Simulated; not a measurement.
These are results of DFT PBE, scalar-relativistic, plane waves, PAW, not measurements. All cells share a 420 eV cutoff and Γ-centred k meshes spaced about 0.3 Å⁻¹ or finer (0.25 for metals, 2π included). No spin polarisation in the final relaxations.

These are static total energies at zero pressure. All come from trial cells, and lower structures may exist.

Question: Order these relaxed structures of Ti₄Mo by energy, lowest first, with the energy over the lowest of them.
A.

Space group Fmmm (No. 69). a = 3.099 Å, b = 4.800 Å, c = 22.705 Å, α = 90.00°, β = 90.00°, γ = 90.00°
```json
{"atom": "Ti", "site": "8i", "symmetry": "mm2", "x": "0.5000", "y": "0.0000", "z": "0.0919"}
{"atom": "Ti", "site": "8i", "symmetry": "mm2", "x": "0.0000", "y": "0.0000", "z": "0.1987"}
{"atom": "Mo", "site": "4a", "symmetry": "mmm", "x": "0.0000", "y": "0.0000", "z": "0.0000"}
```

B.

Space group I4/mmm (No. 139). a = 3.171 Å, b = 3.171 Å, c = 16.792 Å, α = 90.00°, β = 90.00°, γ = 90.00°
```csv
atom,site,symmetry,x,y,z
Ti,4e,4mm,0.0000,0.0000,0.1974
Ti,4e,4mm,0.5000,0.5000,0.0886
Mo,2a,4/mmm,0.0000,0.0000,0.0000
```

C.

Space group I4/m (No. 87). a = 7.254 Å, b = 7.254 Å, c = 3.210 Å, α = 90.00°, β = 90.00°, γ = 90.00°
| atom | site | symmetry | x | y | z |
| --- | --- | --- | --- | --- | --- |
| Ti | 8h | m.. | 0.0906 | 0.7195 | 0.5000 |
| Mo | 2a | 4/m.. | 0.0000 | 0.0000 | 0.0000 |

Answer: C (0 meV/atom), B (51 meV/atom), A (68 meV/atom). Forms: C Ti and Mo ordered on bcc sites, I4/m; B Ti and Mo ordered on bcc sites, I4/mmm; A Ti and Mo ordered on bcc sites, Fmmm. Counting all near atoms (those within 1.25 times the shortest distance at each site; a plus sign parts nearer from farther groups; a slash parts the counts of unlike sites): C has Ti 12, Mo 8+2; B has Ti 13, Mo 8+6; A has Ti 12/14, Mo 14.

With atoms moved at random, I4/m came back. Without a clear test, and held by symmetry: I4/mmm and Fmmm. Some candidate types were left out of the draw beforehand, so a known form may be missing.

Cost: 6 of the runs behind this (PBE cell relaxation; inputs of 5 atoms) needed 11 s to 2.4 min of wall time each (median 41 s), on one thread of Intel Xeon 6975P-C (Granite Rapids). Launch command: `dft run input.yaml --threads 1 --pin off --max-ram 2560MiB --backend cpu --events-out ev --progress --plain --runs-dir out`. The hosts were shared, so the times are rough. The program was a development build.
